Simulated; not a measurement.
# WC-type LuAs

Level of theory: DFT, r²SCAN, scalar-relativistic, no spin polarisation; plane waves to 500 eV with PAW datasets, 10×10×10 k-mesh, Gaussian smearing of 0.05 eV; PAW files: the program's generated set soft_2.

```
Lu As
1.0
     3.91324    0.00000    0.00000
    -1.95662    3.38897    0.00000
     0.00000    0.00000    3.57906
Lu As
1 1
Direct
  0.00000 0.00000 0.00000
  0.66667 0.33333 0.50000
```

This is a trial structure: such lanthanide and actinide compounds mostly take the rock-salt structure.

Cell and atoms are those of this level's equilibrium.

The cell has space group P-6m2 (read at 0.01 Å). In it the stress is -0.03, -0.03, -0.02, 0.00, 0.00, 0.00 GPa and the largest force component 0.000 eV/Å. Each change below starts from this cell, without further relaxation. Stress is in GPa, positive in compression, in the order xx, yy, zz, yz, xz, xy; energies are counted from the cell above and are free energies with the smearing's entropy, which match forces and stress in a metal.

Question: What happens when atom 1 (Lu) is moved by 0.05 Å along z?

Answer: The energy changes by 2.3 meV per cell, and the force on it along the shift is -0.108 eV/Å (−F/u = 2.16 eV/Å²). Stress: 0.04, 0.04, 0.09, 0.00, 0.00, 0.00. The gap on the mesh goes from zero (metallic) to 0.07 eV (close to the smearing width).
```
atom  Fx (eV/Å)     Fy      Fz
 Lu1      0.000  0.000  -0.108
 As2      0.000  0.000   0.108
```
In a harmonic crystal the energy would rise by −½F·u = ½ × 2.16 × 0.05² eV = 2.7 meV, close to the run's value; the rest is anharmonic or numerical.

Question: What stress follows from an engineering strain of 3 % in xy, atoms carried along?

Answer: -0.01, 0.07, 0.01, 0.00, 0.00, -1.55 GPa; the energy changes by 6.9 meV per cell.
```
atom  Fx (eV/Å)      Fy     Fz
 Lu1      0.082  -0.005  0.000
 As2     -0.082   0.005  0.000
```
The change of the stress over the strain gives a clamped-atom stiffness of about 52 GPa for this component.
In a harmonic crystal the energy would rise by V(½Cε² − σ₀ε), with σ₀ the stress of the unstrained cell, = 6.9 meV, which matches.

Question: All atoms and the cell are disturbed at random:
```
CELL_PARAMETERS angstrom
3.91246 0.00817 -0.06181
-1.94915 3.39769 0.02311
-0.05653 -0.00823 3.53729
ATOMIC_POSITIONS crystal
Lu 0.98705 0.97073 0.97409
As 0.67962 0.36261 0.52591
```
Give the energy change, the stress and the forces.

Answer: 178.9 meV per cell; stress -0.70, 4.52, 5.12, 2.86, 0.26, -0.45 GPa. The gap on the mesh goes from zero (metallic) to 0.12 eV (close to the smearing width).
```tsv
atom	Fx (eV/Å)	Fy	Fz
Lu1	0.040	1.287	0.833
As2	-0.040	-1.287	-0.833
```

Spin–orbit coupling, which matters for such heavy elements, is left out.

Cost: 4 timed runs behind this (r2SCAN single point; inputs of 2 atoms) needed 22 to 71 s of wall time each, on 2 threads of Arm Neoverse V2. Launch command: `dft run input.yaml --threads 2 --pin off --max-ram 2662MiB --backend cpu --events-out ev --progress --plain --runs-dir out`. The hosts were shared, and the program was a development build.
